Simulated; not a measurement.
All numbers below come from DFT PBE, scalar-relativistic, plane waves, PAW. All cells share a 420 eV cutoff and Γ-centred k meshes spaced at most about 0.3 Å⁻¹ (about 0.25 or finer for metals, 2π included). No spin polarisation.

Each guess is relaxed in cell and atoms at zero pressure, on a coarse mesh first where it starts far from rest and then on a converged one. The steps can't lower the symmetry of the start, but it can rise. Energies are static (0 K, no zero-point motion).

Two unrelaxed guesses for ZrTiSi₄:

A.

```xyz
6
Lattice="3.5678 0.0000 0.0000 0.0000 1.8004 7.1584 0.0000 -1.8004 7.1584" Properties=species:S:1:pos:R:3 pbc="T T T"
Zr    1.7839    0.0000    1.5090
Ti    0.0000    0.0000   12.8078
Si    0.0000    0.0000    7.9057
Si    1.7839    0.0000    6.4111
Si    0.0000    0.0000    3.5735
Si    1.7839    0.0000   10.7433
```

B.

```xyz
6
Lattice="0.0000 4.2457 4.3956 2.4639 0.0000 4.3956 2.4639 4.2457 0.0000" Properties=species:S:1:pos:R:3 pbc="T T T"
Zr    3.6958    6.3685    6.5934
Ti    2.4639    4.2457    4.3956
Si    2.4639    7.1109    4.3956
Si    2.4639    1.3804    4.3956
Si    1.2319    0.7424    2.1978
Si    1.2319    3.5033    2.1978
```

Task: Where do they end, and which end is lower?

Result: A ends lower, by 76 meV/atom. A: Amm2 at 15.3 Å³/atom → Amm2 at 15.6 Å³/atom; B: F222 at 15.3 Å³/atom → F222 at 15.5 Å³/atom. Counting Si atoms around Ti and Zr (those within 1.25 times the shortest such distance or 1.15 times the sum of covalent radii), the end of A and the end of B both have Zr 10, Ti 10. The end of A holds Si–Si chains (shortest 2.41 Å); in the end of B the shortest Si–Si distance is 2.59 Å, near bonding range too. End of A. Conventional cell: a = 3.629 Å, b = 3.623 Å, c = 14.230 Å. Zr has 8 Si at 2.70–2.81 Å, 2 Si at 3.03 Å and 2 Ti at 3.48 Å; Ti has 10 Si at 2.62–2.80 Å and 2 Zr at 3.48 Å; Si on its first site is surrounded by 2 Si at 2.41 Å, 4 Zr at 2.70 Å and 2 Ti at 2.80 Å; 3 more sites not described. End of B. Conventional cell: a = 4.971 Å, b = 8.513 Å, c = 8.791 Å. Zr has 4 Si at 2.65 Å, 6 Si at 2.84–2.89 Å and 4 Ti at 3.30 Å; Ti has 4 Si at 2.64 Å, 6 Si at 2.82–2.92 Å and 4 Zr at 3.30 Å; Si on its first site has 3 Si at 2.59–2.67 Å, 2 Zr at 2.65 Å, 3 Ti at 2.82–2.92 Å, 2 Si at 2.95 Å and 4 Si at 3.28–3.32 Å; 1 more site not described.

Cells without such a test can be saddle points. Shaken at random and relaxed again, the end of A came back.
